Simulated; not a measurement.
**Al₂As₅: start and end of a relaxation**

The cell of Al₂As₅ is invented: species swapped into a database cell of Rb2Te5 (C2/m, No. 12), with Al on the Rb sites and As on the Te sites. The dimensions are guesses.

start:

Space group C2/m (No. 12). a = 9.803 Å, b = 7.745 Å, c = 4.852 Å, α = 90.00°, β = 116.96°, γ = 90.00°
| atom | site | symmetry | x | y | z |
| --- | --- | --- | --- | --- | --- |
| Al | 4i | m | 0.8184 | 0.5000 | 0.6414 |
| As | 2a | 2/m | 0.0000 | 0.0000 | 0.0000 |
| As | 8j | 1 | 0.0923 | 0.2377 | 0.7590 |

These are results of DFT PBE, scalar-relativistic, plane waves, PAW, not measurements. Cutoff 420 eV, Gaussian smearing, Γ-centred meshes. Cell and atoms relax first on a coarse mesh, the cell is then made exact in the group found at 0.06 to 0.08 Å, and last on a converged mesh; the steps can't lower the symmetry of their start. No spin polarisation.

end:

Space group C2/m (No. 12). a = 8.776 Å, b = 7.722 Å, c = 5.136 Å, α = 90.00°, β = 102.77°, γ = 90.00°
```tsv
atom	site	symmetry	x	y	z
Al	4i	m	0.7225	0.5000	0.4119
As	2a	2/m	0.0000	0.0000	0.0000
As	8j	1	0.1164	0.2337	0.6836
```

The symmetry stays C2/m (No. 12). The volume per atom grows by 3.4 %, from 23.5 to 24.2 Å³. The shortest distance goes from 2.34 Å (As–As) to 2.46 Å (As–As). The end is written in a standard setting, so origin, axes and order of atoms can differ from the start's.

```
Volume per atom                          : 24.25 Å³
Density                                  : 4.19 g/cm³
Energy over the elements                 : 0.00 eV/atom
Gap on the 6×6×6 mesh of the 7-atom cell : 0 eV (a metal)
```

Energies over the elements count from the elements' standard structures at the same level, with no fitted energy shifts. The formation energy is too near zero to say whether this cell lies below the elements.

The last run used Gaussian smearing of 0.10 eV. For metals, differences of a few meV/atom aren't resolved. An odd number of electrons in the primitive cell allows no gap without spin; a larger cell or a magnetic state could open one. The cell is a metal run without spin; a magnetic state may lie lower. The reference form of As is held partly by dispersion forces, which this level lacks. Symmetry constrained the relaxation, so the result can be a saddle point. Another cell of the same search, in P3m1, lies 185 meV/atom lower, so this cell isn't the stable form at this level.

Timing: 3 of the runs behind this (PBE cell relaxation; inputs of 7 to 14 atoms) needed 3.1 to 17 min of wall time each, on one thread of Intel Xeon at 2.7 GHz. Launch command: `dft run input.yaml --threads 1 --pin off --max-ram 2560MiB --backend cpu --events-out ev --progress --plain --runs-dir out`. The hosts were shared, and the program was a development build.
